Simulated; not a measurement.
# What DFT gives for K₂GeCl₅

```yaml
crystal:
  lattice:
    - [0.12411, 4.90086, 5.04712]
    - [5.08380, 0.05883, 5.11240]
    - [4.83897, 4.72131, 0.30366]
  atoms:
    - { symbol: K, position: [0.26244, 0.22022, 0.25515] }
    - { symbol: K, position: [0.76123, 0.73239, 0.72985] }
    - { symbol: Ge, position: [0.00028, 0.00948, 0.99566] }
    - { symbol: Cl, position: [0.78982, 0.21736, 0.22487] }
    - { symbol: Cl, position: [0.21176, 0.79398, 0.21529] }
    - { symbol: Cl, position: [0.20111, 0.81978, 0.78230] }
    - { symbol: Cl, position: [0.19902, 0.22097, 0.78299] }
    - { symbol: Cl, position: [0.80117, 0.77248, 0.20468] }
```

The numbers come from plane-wave PAW DFT: r2SCAN, no spin polarisation, 500 eV, 3×3×4 (shifted by 0, 0, 0.5 steps) k points, fermi-dirac occupations (width 0.1 eV). Nothing was relaxed. The cell carries a charge of +1 e on a uniform background.

Forces: The largest is on Cl6: 7.15 eV/Å, components (-6.95, -1.63, 0.48). It makes 167° with the line to a nearest neighbour, Ge3 at 1.97 Å, pointing away from it.
Charges: Bader charges in e: K +0.91, Ge +2.10, Cl -0.62 to -0.57. In the mean Ge gives up most and Cl takes most.
Band edges: Within 0.7 eV of the edges, the states project mainly on Cl p (99 %) below the gap and on Cl p (39 %), Ge s (25 %) and Ge p (24 %) above it.
Electronic structure: The gap on the k mesh is 2.87 eV; the mesh may miss the band edges, so the true gap of this level can be smaller.
Contacts: Ge–Cl at 1.97 Å: least valence density 1.02 e/Å³ and ELF 0.58 there. K–Cl at 3.13 Å: least valence density 0.08 e/Å³ and ELF 0.03 there, a closed-shell (ionic or weak) contact. These are pseudo-fields; inside the PAW spheres they differ from the all-electron ones.

Origin: a cell with a point defect, so it need not be a known compound. Caveats: the exchange-correlation potential is rough where the density is thin; an odd or shifted mesh can miss the band edges, so this level's true gap may be smaller; atoms or cell far from equilibrium; charged cell with a uniform background.

The run behind this (8 atoms in its input) took 36 s (wall time) on 2 threads (processor not recorded). The program was a development build.
